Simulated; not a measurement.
# SiTe2: how the settings move a single-point run

How sensitive is a single-point run of SiTe2 to its settings? A reference run comes first, then three runs with altered input. The cell is built on a prototype (CdCl2 type) and needn't be the phase found in nature.

Program: an electronic-structure code. Level of theory: reference: DFT, HSE06, plane waves, PAW. These are calculated values, not measurements.

5 further runs of the same task are left out: 2 for a known fault of the program, 3 that didn't finish.

**1. The system as given**

Symmetry: R-3m, No. 166, trigonal system. Conventional cell: a = 3.775 Å, b = 3.775 Å, c = 20.638 Å, α = 90.00°, β = 90.00°, γ = 120.00°. Around Si (site symmetry -3m) lie 6 Te at 2.71 Å. Around Te (site symmetry 3m) lie 3 Si at 2.71 Å.

Coordinates:

```
CELL_PARAMETERS angstrom
1.88769 1.08986 6.87919
-1.88769 1.08986 6.87919
0.00000 -2.17972 6.87919
ATOMIC_POSITIONS crystal
Si 0.00000 0.00000 0.00000
Te 0.25520 0.25520 0.25520
Te 0.74480 0.74480 0.74480
```

**2. Reference**

The input, input.yaml:

```yaml
crystal:
  lattice:
    - [1.8876949122, 1.0898611657, 6.8791869006]
    - [-1.8876949122, 1.0898611657, 6.8791869006]
    - [0.0, -2.1797223314, 6.8791869006]
  atoms:
    - { symbol: Si, position: [0.0, 0.0, 0.0] }
    - { symbol: Te, position: [0.2551965251, 0.2551965251, 0.2551965251] }
    - { symbol: Te, position: [0.7448034749, 0.7448034749, 0.7448034749] }
kpoints:
  mp_grid: { grid: [4, 4, 4] }
hamiltonian:
  xc: hse06
scf:
  occupations: { method: fermi_dirac, width: 0.02 }
  n_extra_bands: 4
output:
  forces: true
  stress: true
  eigenvalues: true
```

Run with:

```console
$ dft run input.yaml --threads 4 --pin off --max-ram 3686MiB --backend cpu --events-out ev --progress --plain --runs-dir out
```

The program printed, shortened:

```text
Warning: output.stress: scf.convergence.dr2_threshold = 1e-7 eV (the SCF's general default) is looser than the 3e-10 eV advised for a printed stress (1e-10 eV for each atom of the cell: 3). What an SCF threshold leaves in a stress goes as its square root, and in the free energy as the [...]
Warning: output.stress: scf.exx.energy_threshold = 1e-6 eV is looser than the 3e-8 eV advised for a stress under a hybrid functional (1e-8 eV for each atom of the cell: 3). Every SCF of the exchange loop can meet its threshold on dr2 while the loop round them stops early: no threshold on [...]
Warning: RAYON_NUM_THREADS=4 ignored (pool sized by the plan → 4); use --threads N
[...]
scf.n_extra_bands = 4 over 18 filled bands (N_el = 36.0): the run solves 22 bands
[...]
Pseudopotentials: kind: paw
Pseudopotential: Si, paw, valence charge 4, recommended cutoff 420 eV (normal), Si.paw
Pseudopotential: Te, paw, valence charge 16, recommended cutoff 420 eV (normal), Te.paw
Functional definition: HSE06
[...]
Crystal: 3 atoms, lattice volume = 84.916 Å³
Basis set: ecut = 420 eV, 1661 PW (Γ), FFT grids on a1−a3, a2−a3, a3, exchange–correlation on 54×54×100 points (8 copies of the dense FFT grid, shifted against one another)
Bands: 22, of which v1, the nominal top of the filled ones, is band 18 counted from 1 (17 counted from 0)
Symmetry: 12 space group operations
Space group: R-3m (ITA 166), of the structure as read, at distance tolerance 4.4e-5 Å
k-points: 13 of 64
[...]
SCF iter   1: F=—  HF=-14595.418752 eV  |F-HF|=—  |Δ(HF+E_count)|=         —  Δρ=2.13e-3  dr2=9.88e-3  ethr=1.77e-3  ⟨swp⟩=7.2  Hψ=1152  notcnv=0
[...]
Frozen-core exchange: fock
[...]
SCF 2 stopped early in 7 iterations: F = -14604.636491 eV  dr2 = 4.56e-7
[...]
hybrid outer 1: dexx = +9.034e-3 eV, tail = 1.06e-4 eV
[...]
Frozen-core exchange: fock
[...]
SCF iter   7: F=-14604.636667 eV  HF=-14604.636667 eV  |F-HF|=2.00e-11  |Δ(HF+E_count)|=  1.11e-10  Δρ=1.72e-7  dr2=5.64e-11  ethr=2.24e-12  ⟨swp⟩=3.8  Hψ=622  notcnv=0  defer=3
[...]
hybrid outer 2: dexx = +2.582e-6 eV, tail = 1.57e-8 eV, Δε = 1.76e-3 eV (about 7.13e-5 eV left of the loop's levels), ΔF = 2.20e-3 eV/Å (tail 5.92e-4)
hybrid SCF converged: 2 outer / 14 inner (+10 warm-up), last move |dexx| = 2.58e-6 eV, tail = 1.57e-8 eV
Stability not checked: this state was not tested for a lower state beside it, because the functional holds exact exchange (a hybrid, or Hartree-Fock), whose exchange loop this test does not read (fock_operator; see scf.lower_state_search)
Free energy (F): -14604.636667 eV
Frozen-core exchange: fock
[...]
E sigma→0 (E₀):  -14604.633370 eV
Entropy (-TS):   -0.006594 eV (-2.198 meV/atom)
Fermi energy:    8.064303 eV
[...]
--- Forces (eV/Å), atoms counted from 1 ---
  atom   1  Si     0.00000000     0.00000000     0.00000000
  atom   2  Te     0.00000000    -0.00000000     0.23827355
  atom   3  Te    -0.00000000     0.00000000    -0.23827355
[...]
--- Stress (GPa, compression-positive) ---
        0.423997       0.000000      -0.000000
        0.000000       0.423997      -0.000000
       -0.000000      -0.000000      -0.973669
  P = ⅓ Tr σ = -0.0419 GPa (-0.419 kbar)
--- Band table (eV; the first three rows and the last of 13) ---
  k-point 0: bands = ["-31.1288", "-31.1288", "-31.1281", "-31.1281", "-31.0709", "-31.0709", "-31.0678", "-31.0678", "-31.0521", "-31.0500", "-6.9279", "-4.6480", "0.7300", "6.9582", "7.3527", "7.3527", "8.0155", "8.0155", "9.6272", "11.9669", "11.9953", "11.9953"]
[...]
```

Run time: 41 s. Hardware: 4 threads of an x86-64 CPU, shared host; peak memory 1.4 GiB.

**3. Variant: exchange pbe, correlation pbe, coeff 0.1, omega 0.3**

Changes to input.yaml since step 2:

```diff
@@ -12,3 +12,3 @@
 hamiltonian:
-  xc: hse06
+  xc: { exchange: pbe, correlation: pbe, exx: { coeff: 0.1, omega: 0.3 } }
 scf:
```

Run with:

```console
$ dft run input.yaml --threads 4 --pin off --max-ram 3686MiB --backend cpu --events-out ev --progress --plain --runs-dir out
```

The program printed, shortened:

```text
Warning: output.stress: scf.convergence.dr2_threshold = 1e-7 eV (the SCF's general default) is looser than the 3e-10 eV advised for a printed stress (1e-10 eV for each atom of the cell: 3). What an SCF threshold leaves in a stress goes as its square root, and in the free energy as the [...]
Warning: output.stress: scf.exx.energy_threshold = 1e-6 eV is looser than the 3e-8 eV advised for a stress under a hybrid functional (1e-8 eV for each atom of the cell: 3). Every SCF of the exchange loop can meet its threshold on dr2 while the loop round them stops early: no threshold on [...]
Warning: RAYON_NUM_THREADS=4 ignored (pool sized by the plan → 4); use --threads N
[...]
scf.n_extra_bands = 4 over 18 filled bands (N_el = 36.0): the run solves 22 bands
[...]
Pseudopotentials: kind: paw
Pseudopotential: Si, paw, valence charge 4, recommended cutoff 420 eV (normal), Si.paw
Pseudopotential: Te, paw, valence charge 16, recommended cutoff 420 eV (normal), Te.paw
Functional definition: unnamed
[...]
Crystal: 3 atoms, lattice volume = 84.916 Å³
[...]
Frozen-core exchange: fock
[...]
SCF iter   4: F=-14599.079727 eV  HF=-14599.079727 eV  |F-HF|=1.16e-10  |Δ(HF+E_count)|=   2.10e-8  Δρ=6.68e-7  dr2=4.70e-10  ethr=8.92e-12  ⟨swp⟩=4.2  Hψ=792  notcnv=0  defer=4
[...]
hybrid outer 2: dexx = +8.504e-9 eV, tail = 1.13e-9 eV, Δε = 2.95e-4 eV (about 1.42e-5 eV left of the loop's levels), ΔF = 8.71e-4 eV/Å (tail 9.93e-5)
hybrid SCF converged: 2 outer / 11 inner (+10 warm-up), last move |dexx| = 8.50e-9 eV, tail = 1.13e-9 eV
Stability not checked: this state was not tested for a lower state beside it, because the functional holds exact exchange (a hybrid, or Hartree-Fock), whose exchange loop this test does not read (fock_operator; see scf.lower_state_search)
Free energy (F): -14599.079727 eV
Frozen-core exchange: fock
[...]
E sigma→0 (E₀):  -14599.076546 eV
Entropy (-TS):   -0.006362 eV (-2.121 meV/atom)
Fermi energy:    8.240508 eV
[...]
--- Forces (eV/Å), atoms counted from 1 ---
  atom   1  Si    -0.00000000    -0.00000000    -0.00000000
  atom   2  Te     0.00000000    -0.00000000     0.05142226
  atom   3  Te    -0.00000000     0.00000000    -0.05142226
[...]
--- Stress (GPa, compression-positive) ---
        1.525953       0.000000      -0.000000
        0.000000       1.525953      -0.000000
       -0.000000      -0.000000       0.489813
  P = ⅓ Tr σ = 1.1806 GPa (11.806 kbar)
--- Band table (eV; the first three rows and the last of 13) ---
[... band rows left out ...]
[...]
```

It took 38 s on 4 threads of an x86-64 CPU, shared host; peak memory 1.3 GiB.

Total energies don't compare across a change of functional; the pressure goes from 0.0 to 1.2 GPa and the largest force goes from 0.24 to 0.05 eV/Å. At this fixed cell a higher pressure means that this functional prefers a larger volume than the reference.

**4. Changed: exchange pbe, correlation pbe, coeff 0.35**

Changes to input.yaml since step 2:

```diff
@@ -12,3 +12,3 @@
 hamiltonian:
-  xc: hse06
+  xc: { exchange: pbe, correlation: pbe, exx: { coeff: 0.35 } }
 scf:
```

Run with:

```console
$ dft run input.yaml --threads 4 --pin off --max-ram 3686MiB --backend cpu --events-out ev --progress --plain --runs-dir out
```

The program printed, shortened:

```text
Warning: output.stress: scf.convergence.dr2_threshold = 1e-7 eV (the SCF's general default) is looser than the 3e-10 eV advised for a printed stress (1e-10 eV for each atom of the cell: 3). What an SCF threshold leaves in a stress goes as its square root, and in the free energy as the [...]
Warning: output.stress: scf.exx.energy_threshold = 1e-6 eV is looser than the 3e-8 eV advised for a stress under a hybrid functional (1e-8 eV for each atom of the cell: 3). Every SCF of the exchange loop can meet its threshold on dr2 while the loop round them stops early: no threshold on [...]
Warning: RAYON_NUM_THREADS=4 ignored (pool sized by the plan → 4); use --threads N
[...]
scf.n_extra_bands = 4 over 18 filled bands (N_el = 36.0): the run solves 22 bands
[...]
Pseudopotentials: kind: paw
Pseudopotential: Si, paw, valence charge 4, recommended cutoff 420 eV (normal), Si.paw
Pseudopotential: Te, paw, valence charge 16, recommended cutoff 420 eV (normal), Te.paw
Functional definition: unnamed
[...]
Crystal: 3 atoms, lattice volume = 84.916 Å³
[...]
Frozen-core exchange: fock
[...]
SCF iter   4: F=-14606.159157 eV  HF=-14606.159157 eV  |F-HF|=1.23e-9  |Δ(HF+E_count)|=  4.91e-11  Δρ=7.15e-7  dr2=1.44e-9  ethr=1.07e-11  ⟨swp⟩=4.2  Hψ=749  notcnv=0  defer=1
[...]
hybrid outer 2: dexx = +2.440e-8 eV, tail = 3.65e-9 eV, Δε = 2.14e-4 eV (about 2.28e-5 eV left of the loop's levels), ΔF = 3.44e-4 eV/Å (tail 6.33e-4)
hybrid SCF converged: 2 outer / 17 inner (+0 warm-up), last move |dexx| = 2.44e-8 eV, tail = 3.65e-9 eV
Stability not checked: this state was not tested for a lower state beside it, because the functional holds exact exchange (a hybrid, or Hartree-Fock), whose exchange loop this test does not read (fock_operator; see scf.lower_state_search)
Free energy (F): -14606.159157 eV
Frozen-core exchange: fock
[...]
E sigma→0 (E₀):  -14606.157853 eV
Entropy (-TS):   -0.002608 eV (-0.869 meV/atom)
Fermi energy:    7.804915 eV
[...]
--- Forces (eV/Å), atoms counted from 1 ---
  atom   1  Si     0.00000000     0.00000000    -0.00000000
  atom   2  Te     0.00000000    -0.00000000     0.33739327
  atom   3  Te    -0.00000000     0.00000000    -0.33739327
[...]
--- Stress (GPa, compression-positive) ---
       -0.592956       0.000000      -0.000000
        0.000000      -0.592956      -0.000000
       -0.000000      -0.000000      -1.818570
  P = ⅓ Tr σ = -1.0015 GPa (-10.015 kbar)
--- Band table (eV; the first three rows and the last of 13) ---
[... band rows left out ...]
[...]
```

It took 87 s on 4 threads of an x86-64 CPU, shared host; peak memory 1.4 GiB.

A change of functional puts the total energy on another scale; the pressure goes from 0.0 to -1.0 GPa and the largest force goes from 0.24 to 0.34 eV/Å. At this fixed cell a lower pressure means that this functional prefers a smaller volume than the reference. Cost: 49 SCF cycles against 24, 87 s against 41 s.

**5. Variant: mixing.beta 0.05**

Changes to input.yaml since step 2:

```diff
@@ -16,2 +16,4 @@
   n_extra_bands: 4
+  mixing: { beta: 0.05 }
+  max_iter: 74
 output:
```

Run with:

```console
$ dft run input.yaml --threads 4 --pin off --max-ram 3686MiB --backend cpu --events-out ev --progress --plain --runs-dir out
```

The program printed, shortened:

```text
Warning: output.stress: scf.convergence.dr2_threshold = 1e-7 eV (the SCF's general default) is looser than the 3e-10 eV advised for a printed stress (1e-10 eV for each atom of the cell: 3). What an SCF threshold leaves in a stress goes as its square root, and in the free energy as the [...]
Warning: output.stress: scf.exx.energy_threshold = 1e-6 eV is looser than the 3e-8 eV advised for a stress under a hybrid functional (1e-8 eV for each atom of the cell: 3). Every SCF of the exchange loop can meet its threshold on dr2 while the loop round them stops early: no threshold on [...]
Warning: RAYON_NUM_THREADS=4 ignored (pool sized by the plan → 4); use --threads N
[...]
scf.n_extra_bands = 4 over 18 filled bands (N_el = 36.0): the run solves 22 bands
[...]
Pseudopotentials: kind: paw
Pseudopotential: Si, paw, valence charge 4, recommended cutoff 420 eV (normal), Si.paw
Pseudopotential: Te, paw, valence charge 16, recommended cutoff 420 eV (normal), Te.paw
Functional definition: HSE06
[...]
Crystal: 3 atoms, lattice volume = 84.916 Å³
[...]
Frozen-core exchange: fock
[...]
SCF iter   9: F=-14604.636667 eV  HF=-14604.636667 eV  |F-HF|=5.66e-10  |Δ(HF+E_count)|=  3.60e-10  Δρ=6.39e-7  dr2=6.25e-10  ethr=1.22e-11  ⟨swp⟩=4.5  Hψ=802  notcnv=0  defer=2
[...]
hybrid outer 2: dexx = +2.526e-6 eV, tail = 1.68e-8 eV, Δε = 1.70e-3 eV (about 6.71e-5 eV left of the loop's levels), ΔF = 2.91e-3 eV/Å (tail 5.91e-4)
hybrid SCF converged: 2 outer / 17 inner (+11 warm-up), last move |dexx| = 2.53e-6 eV, tail = 1.68e-8 eV
Stability not checked: this state was not tested for a lower state beside it, because the functional holds exact exchange (a hybrid, or Hartree-Fock), whose exchange loop this test does not read (fock_operator; see scf.lower_state_search)
Free energy (F): -14604.636667 eV
Frozen-core exchange: fock
[...]
E sigma→0 (E₀):  -14604.633370 eV
Entropy (-TS):   -0.006594 eV (-2.198 meV/atom)
Fermi energy:    8.064300 eV
[...]
--- Forces (eV/Å), atoms counted from 1 ---
  atom   1  Si    -0.00000000     0.00000000    -0.00000000
  atom   2  Te     0.00000000    -0.00000000     0.23840806
  atom   3  Te    -0.00000000     0.00000000    -0.23840806
[...]
--- Stress (GPa, compression-positive) ---
        0.424246      -0.000000      -0.000000
        0.000000       0.424246      -0.000000
       -0.000000      -0.000000      -0.974150
  P = ⅓ Tr σ = -0.0419 GPa (-0.419 kbar)
--- Band table (eV; the first three rows and the last of 13) ---
[... band rows left out ...]
[...]
```

Wall time 43 s (4 threads of an x86-64 CPU, shared host); peak memory 1.4 GiB.

The changed mixing doesn't alter the result here (within 0.5 meV/atom). Cost: 28 SCF cycles against 24.

**6. Side by side**

```csv
run,ending,energy change,pressure (GPa),gap (eV),force (eV/Å),cycles,time
reference,converged,0,0.0,0.00,0.24,24,41 s
"1: exchange pbe, correlation pbe, coeff 0.1, omega 0.3",converged,not comparable,1.2,0.00,0.05,21,38 s
"2: exchange pbe, correlation pbe, coeff 0.35",converged,not comparable,-1.0,0.00,0.34,49,87 s
3: mixing.beta 0.05,converged,0.0 meV/atom,0.0,0.00,0.24,28,43 s
```

Residual by cycle in the longest SCF loop of each run; runs are numbered as in the table. The quantity is the density residual dr2, in eV.

```csv
cycle,reference,run 1,run 2,run 3
1,0.00988,0.011,0.00588,0.00988
2,0.00345,0.00377,0.00232,0.00923
3,9.5e-5,1.0e-4,2.4e-4,5.5e-4
4,2.9e-5,3.3e-5,7.7e-5,2.5e-4
5,3.7e-6,4.1e-6,7.0e-5,2.3e-5
6,4.3e-7,4.4e-7,6.9e-5,6.4e-6
8,5.6e-9,5.6e-9,2.6e-6,1.4e-7
9,1.2e-9,1.2e-9,2.3e-6,2.3e-8
10,1.5e-10,1.6e-10,2.0e-6,2.8e-9
11,-,-,1.4e-7,2.0e-10
12,-,-,1.3e-7,-
13,-,-,6.9e-8,-
```

What this shows: «mixing.beta 0.05» leaves the energy as it was. Of the variants the dearest is «exchange pbe, correlation pbe, coeff 0.35» (87 s), the cheapest «exchange pbe, correlation pbe, coeff 0.1, omega 0.3» (38 s), on a shared host.
